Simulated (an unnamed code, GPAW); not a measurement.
# Geometry or basis: what sets the conductance of furan-2,5-dithiol between two Pd chains, part 2 of 4

Wanted: T(E) of furan-2,5-dithiol between two Pd chains at a relaxed geometry in two programs, beside the unrelaxed structure.

GPAW 26.7.0 and the unnamed code; unnamed-code plane waves; relaxation of the junction with the lead ends held; PAW set soft_1 (the session's first sound run).

So far. Step 2 (Relaxing the atoms): The relaxation lowered the energy of the cell by 0.587 eV.

## (3) Plane-wave reference (PBE)

A plane-wave run comes first: its basis does not favour the atoms, so it serves as the reference for the orbital bases.

This step: unnamed-code plane waves; Landauer transmission by layers, zero bias; PAW set soft_1 (unnamed code).

input.yaml

```yaml
crystal:
  lattice:
    - [14.1071481532, 0.0, 0.0]
    - [0.0, 9.0, 0.0]
    - [0.0, 0.0, 45.6141868872]
  atoms:
    - { symbol: Pd, position: [0.5, 0.5, 0.027403755] }
    - { symbol: Pd, position: [0.5, 0.5, 0.0822112649] }
    - { symbol: Pd, position: [0.5, 0.5, 0.1370187748] }
    - { symbol: Pd, position: [0.5, 0.5, 0.1918262847] }
    - { symbol: Pd, position: [0.5, 0.5, 0.2466337946] }
    - { symbol: Pd, position: [0.5, 0.5, 0.3014413045] }
    - { symbol: Pd, position: [0.4560978044, 0.492146278, 0.3549486185] }
    - { symbol: Pd, position: [0.5162549817, 0.4905774327, 0.4096744158] }
    - { symbol: S, position: [0.3957492853, 0.489196936, 0.4402035713] }
    - { symbol: C, position: [0.4051617651, 0.4923368107, 0.4771133441] }
    - { symbol: O, position: [0.4864730769, 0.4914141787, 0.4938250953] }
    - { symbol: H, position: [0.2522988127, 0.4970718674, 0.4887132829] }
    - { symbol: C, position: [0.3253005988, 0.4961970172, 0.4961953619] }
    - { symbol: C, position: [0.4589432412, 0.4956000844, 0.5233447159] }
    - { symbol: C, position: [0.3586313048, 0.4981957847, 0.5245431394] }
    - { symbol: S, position: [0.5433597896, 0.4964692402, 0.5494871116] }
    - { symbol: H, position: [0.3184138071, 0.5007197801, 0.5448135115] }
    - { symbol: Pd, position: [0.4953950156, 0.5371187959, 0.5952931132] }
    - { symbol: Pd, position: [0.5153824712, 0.4148305103, 0.6461918195] }
    - { symbol: Pd, position: [0.5, 0.5, 0.6985586955] }
    - { symbol: Pd, position: [0.5, 0.5, 0.7533662054] }
    - { symbol: Pd, position: [0.5, 0.5, 0.8081737153] }
    - { symbol: Pd, position: [0.5, 0.5, 0.8629812252] }
    - { symbol: Pd, position: [0.5, 0.5, 0.9177887351] }
    - { symbol: Pd, position: [0.5, 0.5, 0.972596245] }
kpoints:
  mp_grid: { grid: [1, 1, 2] }
hamiltonian:
  xc: pbe
  pseudopotentials: { kind: paw, paw: { folder: soft_1 } }
scf:
  occupations: { method: fermi_dirac, width: 0.1 }
output:
  transmission:
    leads: [[0, 1]]
    e_range: [-2, 2]
    de: 0.025
    kmesh: [1, 1]
    reduced_basis: true
  write_potential: true
  write_density: true
  volumetric_format: npy
```

Started as:

```console
dft run input.yaml --threads 4 --pin off --max-ram 8192MiB --backend cpu --events-out ev --progress --plain --runs-dir out
```

Numbers of over 12 decimals in the logs are rounded to 6 here.

Output:

```text
[...]
Crystal: 25 atoms, lattice volume = 5791.375 Å³
Basis set: ecut = 420 eV, 113029 PW (Γ)
Bands: 195, of which v1, the nominal top of the filled ones, is band 162 counted from 1 (161 counted from 0)
Symmetry: 1 space group operations
[...]
k-points: 2
[...]
SCF iter   1: F=—  HF=-114958.910216 eV  |F-HF|=—  |Δ(HF+E_count)|=         —  Δρ=4.30e-2  dr2=2.42e2  ethr=3.10e-3  ⟨swp⟩=16.5  Hψ=2349  notcnv=0
[...]
SCF iter  16: F=-114933.257588 eV  HF=-114933.257588 eV  |F-HF|=1.74e-7  |Δ(HF+E_count)|=   4.78e-7  Δρ=1.08e-6  dr2=9.85e-8  ethr=3.09e-11  ⟨swp⟩=69.5  Hψ=2088  notcnv=0
[...]
SCF 1 converged in 16 iterations: F = -114933.257588 eV  dr2 = 9.85e-8
[...]
transmission: 8 of 73 steps passed
transmission: 15 of 73 steps passed
[...]
transmission: 73 of 73 steps passed
WARN: The output density's exchange-correlation potential varies sharply where the density is thin. Do not read a vacuum level from v_tot or v_xc, or from such a field of the output density. On a cell that repeats whose density bears no net charge and no dipole along the vacuum's axis use v_es (v_loc + v_h of the components); under efield.dipole_correction with no amplitude use v_es + v_field, which holds any externa [...]
SCF converged after 16 iterations
Free energy (F): -114933.257588 eV
[...]
Internal energy: -114931.642186 eV  (E = F + TS)
E sigma→0 (E₀):  -114932.449887 eV
Entropy (-TS):   -1.615402 eV (-64.616 meV/atom)
Fermi energy:    -3.992609 eV
[...]
--- Band table (eV) ---
  k-point 0: bands = [... 158 lower, -4.1326, -4.0935, -4.0411, -4.0047, -3.9900, -3.9449, -3.8922, -3.8869, ... 29 higher]
  k-point 1: bands = [... 158 lower, -4.1443, -4.0900, -4.0426, -3.9921, -3.9866, -3.9471, -3.8936, -3.8903, ... 29 higher]
--- Transmission ---
  basis      : 1109 plane waves across, 73 finite elements along
  points     : 1, standing for a mesh of 1 x 1
  filling    : by the input's occupations and mesh, since the crystals that have channels conduct as metals do. If one of these is a semiconductor, that mesh has misplaced its level
  energies   : 161 from -2.000000 to 2.000000 eV about the Fermi level, 0.025000 eV apart; the leads are filled to 0.000000 eV, and channels, transmission and decay are at 0.000000 eV
  crystal 0  : Pd1, at the sites [0, 1], period 2.5000 Å, over 30.00 Å; its Hamiltonian steps by up to 1.3 meV
    offset         : up to 0.0000 Å between an atom of the period and one for which it stands
    filled         : 11.0 meV under the level at which it is neutral
    channels       : 4.000000e0 a spin
    conductance    : 2.4341e14 S/m² at 300 K; may be off by some 0.0 % by where its bands' edges are placed, 0.1 % from the distance to neutral
  junction   : crystal 0 to crystal 0, 0.70 to 43.81 Å
    transmission   : 6.465972e-2 a spin
    conductance    : 3.8317e12 S/m² at 300 K (3.8315e12 on every other energy)
    error estimate : 0.0 % from the energy spacing and 0.1 % from band edges of the leads and from resonances (wavevectors taken as independent; lower de), 0.7 % from the steps of its leads' Hamiltonians or their offsets (lay more layers), 3.3 % from the distance to neutral
    resistance     : 2.5687e-1 Ω µm² beyond half of each lead's own
```

Wall time 2.3 h (4 threads of Arm Neoverse V2, shared host); peak memory 6.7 GiB; 7.8 h of CPU time.

Reading the cycles: dr2 is the Hartree energy of the density residual (eV), the measure of convergence; HF is the Harris–Foulkes estimate of the energy, which meets the free energy F at convergence.

Numbers from this step:

```yaml
free_energy: -114933.2576 eV
lead_level: 0 eV from the Fermi level
transmission_at_the_fermi_level_one_spin: 0.06466
open_channels_of_the_lead_at_the_fermi_level_one_spin: 4
step_of_the_potential_along_the_lead: 1.3 meV
offset_of_the_lead: 0 Å
filling_of_the_lead_less_its_bulk_value_in_size: 11 meV
conductance: 0.06279 G₀
```

One spin. The transmission, zone mean by energy, zero at the Fermi level:

```
energy (eV)  transmission, zone mean
     -2.000                   0.0383
     -1.800                    0.222
     -1.600                    0.337
     -1.450                    0.368
     -1.400                    0.361
     -1.200                    0.114
     -1.000                   0.0564
     -0.875                    0.501
     -0.800                    0.259
     -0.600                    0.160
     -0.500                    0.974
     -0.400                    0.258
     -0.200                   0.0848
      0.000                   0.0647
      0.200                   7.1e-5
      0.300                    0.182
      0.400                  0.00377
      0.600                   8.9e-4
      0.800                   5.0e-4
      1.000                   3.6e-4
      1.200                   3.0e-4
      1.400                   2.7e-4
      1.600                   2.8e-4
      1.800                   3.3e-4
      2.000                   4.4e-4
```

One spin. The open channels, zone mean by energy, zero at the Fermi level:

energy (eV), open channels, zone mean and a bar from the least value:
```
   -2.000       3.00 ###############
   -1.800       3.00 ###############
   -1.600       3.00 ###############
   -1.400       3.00 ###############
   -1.200       3.00 ###############
   -1.000       5.00 ##############################
   -0.800       5.00 ##############################
   -0.600       5.00 ##############################
   -0.400       4.00 ######################
   -0.200       4.00 ######################
    0.000       4.00 ######################
    0.200       1.00 
    0.400       1.00 
    0.600       1.00 
    0.800       1.00 
    1.000       1.00 
    1.200       1.00 
    1.400       1.00 
    1.600       1.00 
    1.800       1.00 
    2.000       1.00
```

Crystal 0, spin -, k parallel (0, 0); distinct values, listed up to 1.5 1/Å. Im kz of the slowest decaying states against energy, zero at the Fermi level:

```
energy (eV)  decay 1 (Å⁻¹)  decay 2 (Å⁻¹)  decay 3 (Å⁻¹)  decay 4 (Å⁻¹)
     -2.000          0.728          0.818          0.819           1.31
     -1.800          0.679          0.728          0.729           1.29
     -1.600          0.614          0.614          0.625           1.27
     -1.400          0.452          0.453          0.565           1.25
     -1.200         0.0751         0.0777          0.497           1.23
     -1.000          0.418           1.21           1.26           1.27
     -0.800          0.320           1.19           1.24           1.25
     -0.600          0.174           1.17           1.22           1.22
     -0.400          0.395          0.395           1.15           1.20
     -0.200          0.551          0.551           1.12           1.18
      0.000          0.656           1.10           1.16           1.16
      0.200         0.0868         0.0871          0.102          0.734
      0.400          0.177          0.177          0.225          0.797
      0.600          0.228          0.228          0.302          0.850
      0.800          0.263          0.263          0.361          0.894
      1.000          0.288          0.289          0.411          0.932
      1.200          0.306          0.307          0.454          0.963
      1.400          0.319          0.320          0.492          0.940
      1.600          0.325          0.327          0.525          0.916
      1.800          0.327          0.330          0.555          0.892
      2.000          0.324          0.327          0.582          0.868
```

Crystal 0, spin -, k parallel (0, 0). Re kz of states that move upwards against energy, zero at the Fermi level:

```
energy (eV)  channel 1 (Å⁻¹)  channel 2 (Å⁻¹)  channel 3 (Å⁻¹)  channel 4 (Å⁻¹)  channel 5 (Å⁻¹)
    -2.0000           -0.781           -0.781            0.603                -                -
    -1.7500           -0.694           -0.694            0.646                -                -
    -1.5000           -0.616           -0.616            0.689                -                -
    -1.2500           -0.542           -0.542            0.735                -                -
    -1.0000           -0.470           -0.470            0.486            0.486            0.783
    -0.7500           -0.399           -0.399            0.818            0.818            0.837
    -0.5000           -0.325           -0.325           0.0758            0.899                -
    -0.2500           -0.244           -0.244            0.307            0.975                -
     0.0000           -0.141           -0.141            0.425             1.08                -
     0.2500            0.513                -                -                -                -
     0.5000            0.584                -                -                -                -
     0.7500            0.644                -                -                -                -
     1.0000            0.695                -                -                -                -
     1.2500            0.740                -                -                -                -
     1.5000            0.781                -                -                -                -
     1.7500            0.818                -                -                -                -
     2.0000            0.853                -                -                -                -
```

The electrostatic potential energy of an electron (with the applied field's), less the Fermi level, planar mean oscillates, so the rows of the table below give means over windows of 2.42 Å about each position, cut where the curve ends. Its first 14 maxima inside the range that stand out by 2 % of the span (Å: eV): 2.6: 5.13, 5.0: 5.13, 7.6: 5.12, 10.0: 5.10, 12.5: 5.08, 15.0: 4.98, 17.4: 4.83, 19.5: 4.11, 21.0: 4.59, 23.2: 4.20, 24.5: 3.85, 26.1: 4.68, 28.4: 4.80, 30.6: 4.98. Its first 14 minima: 1.3: 4.07, 3.7: 4.07, 6.3: 4.06, 8.7: 4.05, 11.3: 4.02, 13.8: 3.99, 16.3: 3.87, 18.7: 3.72, 20.0: 4.02, 22.5: 3.41, 23.9: 3.44, 24.8: 3.73, 27.1: 3.80, 29.5: 3.90.

The electrostatic potential energy of an electron (with the applied field's), less the Fermi level, planar mean by z; means over each step:

```
z (Å)  electrostatic potential energy of an electron (with the applied field's), less the Fermi level, planar mean (eV)
 1.21                                                                                                              4.62
 3.63                                                                                                              4.62
 6.05                                                                                                              4.62
 8.47                                                                                                              4.60
10.89                                                                                                              4.58
13.31                                                                                                              4.55
15.73                                                                                                              4.45
18.15                                                                                                              4.29
20.57                                                                                                              4.22
22.99                                                                                                              3.70
25.41                                                                                                              4.13
27.83                                                                                                              4.32
30.25                                                                                                              4.47
32.67                                                                                                              4.58
35.09                                                                                                              4.60
37.51                                                                                                              4.62
39.93                                                                                                              4.63
42.35                                                                                                              4.63
44.77                                                                                                              4.50
```

The valence density, planar mean oscillates, so the rows of the table below give means over windows of 2.42 Å about each position, cut where the curve ends. Its first 14 maxima inside the range that stand out by 2 % of the span (Å: e/Å³): 1.3: 0.138, 3.7: 0.137, 6.3: 0.138, 8.7: 0.137, 11.3: 0.138, 13.7: 0.136, 16.3: 0.136, 18.7: 0.140, 22.5: 0.0928, 24.1: 0.0576, 27.1: 0.136, 29.5: 0.138, 31.9: 0.136, 34.4: 0.138. Its first 14 minima: 2.6: 0.00962, 5.0: 0.00947, 7.6: 0.00959, 10.0: 0.00947, 12.5: 0.00962, 15.0: 0.0101, 17.4: 0.00878, 21.1: 0.0199, 23.2: 0.0429, 26.1: 0.0161, 28.4: 0.0110, 30.6: 0.0109, 33.1: 0.00955, 35.6: 0.00949.

Valence density, planar mean against z; means over each step:

```
z (Å)  valence density, planar mean (e/Å³)
 1.21                               0.0583
 3.63                               0.0582
 6.05                               0.0582
 8.47                               0.0582
10.89                               0.0580
13.31                               0.0580
15.73                               0.0585
18.15                               0.0597
20.57                               0.0293
22.99                               0.0609
25.41                               0.0346
27.83                               0.0613
30.25                               0.0598
32.67                               0.0563
35.09                               0.0567
37.51                               0.0572
39.93                               0.0575
42.35                               0.0578
44.77                               0.0704
```

T at the Fermi level is 0.0647 of 4 open channels a spin.

(Part 2 of 4 ends here.)

[Logs are printed without paths, hosts, clocks, repeated set-up lines and the standing remarks that a program may print on its own settings, such as how far it seeks lower states.]

[Hosts, paths, dates, database ids (printed as entryN), source tags and the programs' standing remarks are cut or masked in the printed files.]
